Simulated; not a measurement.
Theory: DFT PBE, scalar-relativistic, plane waves, PAW. Settings: cutoff 420 eV, Γ-centred meshes spaced at most about 0.3 Å⁻¹, and about 0.25 Å⁻¹ or finer for metals (2π included), Gaussian smearing. No spin polarisation.

The zero of energy is the elements' standard structures at the same level; no fitted shifts are applied.

All energies are static (0 K, no zero-point motion). Only the structures computed here compete, so a lower one can exist.

A search for ScGa₅ gave 6 distinct relaxed structures. Coordination counts all near atoms (those within 1.25 times the shortest distance at each site; a slash parts the counts of unlike sites). Cells relaxed within their symmetry can be saddle points.

Question: Which structure of ScGa₅ came out lowest?

Answer: The one with space group P4/mmm (No. 123), reached from: a cell proposed by chemical analogy. It has a = 4.069 Å, c = 6.781 Å, 18.7 Å³/atom, no gap on the mesh. Sc has 12 Ga at 2.88–2.93 Å; Ga on a site of symmetry 2mm has 1 Ga at 2.57 Å, 6 Ga at 2.88–2.93 Å and 2 Sc at 2.93 Å; Ga on a site of symmetry 4/mmm is surrounded by 4 Sc at 2.88 Å and 8 Ga at 2.93 Å. Its energy over the elements is −0.27 eV/atom. It lies below the elements, which doesn't yet make it stable against other compounds or structures. An observed structure of this formula, if there is one, may be missing.

```cif
data_structure
_symmetry_space_group_name_H-M 'P4/mmm'
_symmetry_Int_Tables_number 123
_cell_length_a 4.0694
_cell_length_b 4.0694
_cell_length_c 6.7813
_cell_angle_alpha 90.000
_cell_angle_beta 90.000
_cell_angle_gamma 90.000
_cell_volume 112.30
loop_
_atom_site_label
_atom_site_type_symbol
_atom_site_symmetry_multiplicity
_atom_site_Wyckoff_symbol
_atom_site_fract_x
_atom_site_fract_y
_atom_site_fract_z
_atom_site_occupancy
Sc1 Sc 1 a 0.00000 0.00000 0.00000 1
Ga1 Ga 4 i 0.50000 0.00000 0.68935 1
Ga2 Ga 1 c 0.50000 0.50000 0.00000 1
```

Question: How much higher is the P6/mmm structure with 17.9 Å³/atom and coordination Sc 14, Ga 11/14 (reached from: random cell)?

Answer: 14 meV/atom. It has no gap on its mesh.

Question: How much higher is the P6_322 structure with 18.6 Å³/atom and coordination Sc 12, Ga 12 (reached from: a cell proposed by chemical analogy)?

Answer: 67 meV/atom. It has no gap on its mesh.

Some candidate types were left out of the draw beforehand, so a known form may be missing.
